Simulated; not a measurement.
# From three elastic constants to directional properties of InAs

Level of theory: DFT HSE06, scalar-relativistic, plane waves, PAW. Settings: 420 eV plane-wave cutoff, Γ-centred 10×10×10 mesh, Fermi-Dirac smearing of 0.15 eV. No spin polarisation.

The cell is fixed (symmetry leaves no force on the atoms) and stands under 0.0 GPa:
```cif
data_structure
_symmetry_space_group_name_H-M 'Fm-3m'
_symmetry_Int_Tables_number 225
_cell_length_a 5.6796
_cell_length_b 5.6796
_cell_length_c 5.6796
_cell_angle_alpha 90.000
_cell_angle_beta 90.000
_cell_angle_gamma 90.000
_cell_volume 183.21
loop_
_atom_site_label
_atom_site_type_symbol
_atom_site_symmetry_multiplicity
_atom_site_Wyckoff_symbol
_atom_site_fract_x
_atom_site_fract_y
_atom_site_fract_z
_atom_site_occupancy
In1 In 4 a 0.00000 0.00000 0.00000 1
As1 As 4 b 0.50000 0.00000 0.00000 1
```

The cell is the ideal cubic rocksalt prototype; this isn't the usual structure of the compound. In a metal, frequencies and elastic constants depend on the k mesh and the smearing, soft modes and shear constants most.

With ions relaxed, on the cubic axes: C11 = 149.4, C12 = 32.4, C44 = 24.2 GPa. The density is 6.879 g/cm³.

Q: Is the crystal stable against strain, and how anisotropic is it?

A: Born's conditions hold: C11 + 2C12 = 214.1, C11 − C12 = 117.0 and C44 = 24.2 GPa are all positive. B = (C11 + 2C12)/3 = 71.4 GPa. The two shear moduli are C44 and C′ = (C11 − C12)/2 = 58.5 GPa, so Zener's ratio is A = C44/C′ = 0.41: the shear C44 is the soft one, as in NaCl, KCl, the halide perovskites and the bcc metals V, Nb, Cr and Mo. The Cauchy pressure C12 − C44 is 8.1 GPa; it would vanish for pair forces between atoms on inversion centres at zero pressure, and a positive value is usual with metallic or many-body binding.

Q: Give the sound speeds along the three symmetry directions.

A: The Christoffel equation gives ρv² for each branch:
```
direction branch                    ρv²    GPa v (m/s)
    [100]              L                    C11  149.4     4660
    [100]         T (×2) C44   24.2     1878
    [110]              L   (C11 + C12 + 2C44)/2  115.1     4091
    [110]   T, u ∥ [001]                    C44   24.2     1878
    [110]  T, u ∥ [1-10]          (C11 − C12)/2   58.5     2916
    [111]              L  (C11 + 2C12 + 4C44)/3  103.7     3883
    [111]         T (×2) (C11 − C12 + C44)/3   47.1     2616
```

Q: How does Young's modulus depend on direction?

A: Inverting gives S11 = 7.254, S12 = -1.292, S44 = 41.237 TPa⁻¹. Along a unit vector (l, m, n), 1/E = S11 − 2(S11 − S12 − S44/2)(l²m² + m²n² + n²l²), where the last bracket is 0, 1/4 and 1/3 for [100], [110] and [111]: E = 138, 75 and 65 GPa. With A < 1 the cube edge is stiffest. For a film on (001), the biaxial modulus is C11 + C12 − 2C12²/C11 = 168 GPa and the normal strain is −2C12/C11 = -0.43 times the in-plane one.

Cost: 2 runs of about 64 core-minutes in all, on Arm Neoverse V2 (shared hosts).

The anisotropy follows from the orientation of the bonds. In rocksalt, the nearest neighbours lie along the cube axes, so strain along [100] stretches or compresses In–As contacts directly, and the shear C′ also changes their lengths. The shear C44 mainly tilts the right angles between them, leaving bond lengths unchanged to first order. Its low value of 24.2 GPa, against 58.5 GPa for C′, therefore points to weak angular stiffness, and the same contrast makes Young's modulus fall from 138 GPa along [100] to 65 GPa along [111].

In zincblende InAs the order is reversed: the bonds point along the body diagonals, C′ is the softer shear and [111] the stiffest direction. The elastic anisotropy here thus belongs to the atomic arrangement rather than to the compound, and shouldn't be carried over to ordinary InAs films.

The positive elastic constants establish resistance to small homogeneous strains only; they exclude neither phonon instabilities at finite wavevector nor a transformation to zincblende.
